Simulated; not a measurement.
**Is this ScAl2N3 structure a true minimum?**

The cell was found from a structure generator's guess, not taken from experiment.

Theory: DFT PBE, scalar-relativistic, plane waves, PAW. Cutoff 420 eV; k points 12×12×4 on the computed 6-atom cell (Γ-centred); Gaussian smearing, width 0.02 eV; no spin polarisation.

The cell below (6 atoms, space group P-3m1 (No. 164)) is relaxed within its symmetry.

```yaml
crystal:
  lattice:
    - [2.99644, 0.00000, 0.00000]
    - [-1.49822, 2.59499, 0.00000]
    - [0.00000, 0.00000, 7.30746]
  atoms:
    - { symbol: Sc, position: [0.00000, 0.00000, 0.00000] }
    - { symbol: Al, position: [0.66667, 0.33333, 0.33953] }
    - { symbol: Al, position: [0.33333, 0.66667, 0.66047] }
    - { symbol: N, position: [0.33333, 0.66667, 0.18399] }
    - { symbol: N, position: [0.00000, 0.00000, 0.50000] }
    - { symbol: N, position: [0.66667, 0.33333, 0.81601] }
```

For the test a repeat of it with 12 atoms (edges 3.00, 5.19, 7.31 Å) was strained at random (σ = 1.5 % a component), the atoms were moved at random (σ = 0.05 Å), and all was relaxed again on a coarse 4×4×2 mesh (in the run’s order of axes) with 0.10 eV smearing, with no symmetry imposed.

Question: What happens?

Answer: It returns, within 1 meV/atom of the unmoved cell on that mesh and with the same symmetry when read at 0.1 Å. So it is stable against the distortions that fit this cell and that this random move excites. Modes that don't fit the cell aren't tested. Another cell of ScAl2N3 relaxed alike, in Cmc2_1, lies 88 meV/atom lower, so this cell isn't the stable form at this level.

Wall time of the runs, where recorded: PBE single point (12 atoms), 2.6 s; PBE cell relaxation (3 runs, 6 to 12 atoms), 12 to 60 s each. They ran on one thread of Intel Xeon 6975P-C (Granite Rapids). Launch command: `dft run input.yaml --threads 1 --pin off --max-ram 2560MiB --backend cpu --events-out ev --progress --plain --runs-dir out`. This isn't a like-for-like benchmark. The hosts were shared, and the program was a development build.
